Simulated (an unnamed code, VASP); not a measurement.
# GaSb in VASP and in the unnamed code

```
Ga Sb
1.0
     0.02445    3.04956    3.02511
     3.04956    0.02445    3.02511
     3.07400    3.07400    0.00000
Ga Sb
1 1
Direct
  0.00123 0.00123 0.99877
  0.24877 0.24877 0.25123
```

Change from the starting cell: strained cell.

Alike in both runs: functional PBEsol; k mesh 10 × 10 × 10; occupations gaussian, width 0.1 eV; no spin polarisation.

The unnamed code relaxed the structure, and its values are those at the end. VASP's run is a single point on that final structure, the one shown.

|  | VASP | unnamed code |
| --- | --- | --- |
| version | VASP 6.6.1 | unnamed code |
| potentials or method | VASP PAW PBE potentials, release 64 (Ga_d, Sb) | scalar-relativistic, plane waves, PAW |
| plane-wave cutoff (eV) | 520 | 420 |
| valence electrons in the cell | 18 | 28 |

VASP gave:

* gap on the k mesh at the Fermi level (eV): 0.07
* least direct gap on the mesh (eV): 0.07
* pressure (GPa): 0.8

**Question.** What did the unnamed code give for the same quantities?

**Answer.** gap on the k mesh at the Fermi level (eV): 0.06; least direct gap on the mesh (eV): 0.06; pressure (GPa): 0.7.

The two sets of potentials don't hold the same shells in valence. The unnamed code warned: «stress_scf_threshold_loose».

Caveats: the PAW data sets were made with another functional, which shifts forces and pressure a little (VASP); spin-orbit coupling is left out, which moves the levels of the heavy elements.

Cost of the runs:

- unnamed code: 9.8 s of wall time on 4 threads of an Intel Xeon 6975P-C (Granite Rapids), started by `dft run input.yaml --threads 4 --pin off --max-ram 8192MiB --backend cpu --events-out ev --progress --plain --runs-dir out`.

Each run was timed once on a shared host, so it is rough. The unnamed code's time covers its whole relaxation, of 4 steps. The unnamed code was a development build. These times show the scale of the cost.
